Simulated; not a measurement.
Level of theory: DFT PBE, scalar-relativistic, plane waves, PAW. Settings: cutoff 420 eV, Γ-centred meshes spaced at most about 0.3 Å⁻¹ (2π included), Gaussian smearing. No spin polarisation in the final relaxations.

All energies are static (0 K, no zero-point motion). All come from trial cells, and lower structures may exist.

Problem. Which of these relaxed structures of ScF3 is the lowest in energy?
1.

Space group P6_3/mmc (No. 194). a = 5.603 Å, b = 5.603 Å, c = 9.874 Å, α = 90.00°, β = 90.00°, γ = 120.00°
| atom | site | symmetry | x | y | z |
| --- | --- | --- | --- | --- | --- |
| Sc | 2a | -3m. | 0.0000 | 0.0000 | 0.5000 |
| Sc | 2d | -6m2 | 0.6667 | 0.3333 | 0.2500 |
| F | 12k | .m. | 0.8292 | 0.6585 | 0.3811 |

2.

Space group P-31c (No. 163). a = 5.345 Å, b = 5.345 Å, c = 9.685 Å, α = 90.00°, β = 90.00°, γ = 120.00°
```tsv
atom	site	symmetry	x	y	z
Sc	2b	-3..	0.0000	0.0000	0.5000
Sc	2d	3.2	0.6667	0.3333	0.2500
F	12i	1	0.9352	0.6630	0.3773
```

Solution. 2. It has space group P-31c (No. 163); the next, 1, with space group P6_3/mmc (No. 194), lies 21 meV/atom higher. Counting F atoms around Sc (those within 1.25 times the shortest such distance or 1.15 times the sum of covalent radii), the lowest and the next both have Sc 6.

Cells relaxed within their symmetry can be saddle points. The P-31c cell of ScF3 came from shaking the P6_3/mmc one. The part of the Crystallography Open Database at hand lists ScF3 in space groups No. 155, 167, 191, 194, 221; sharing a group (P6_3/mmc) doesn't make a cell the listed structure. Some candidate types were left out of the draw beforehand, so a known form may be missing.

Time and hardware: of two of the runs behind this (PBE cell relaxation; inputs of 16 atoms), the shorter took 17 s of wall time and the longer 19 s, on 4 threads of Arm Neoverse V1. Launch command: `dft run input.yaml --threads 4 --pin off --max-ram 8192MiB --backend cpu --events-out ev --progress --plain --runs-dir out`. The hosts were shared with other jobs. The program was a development build.
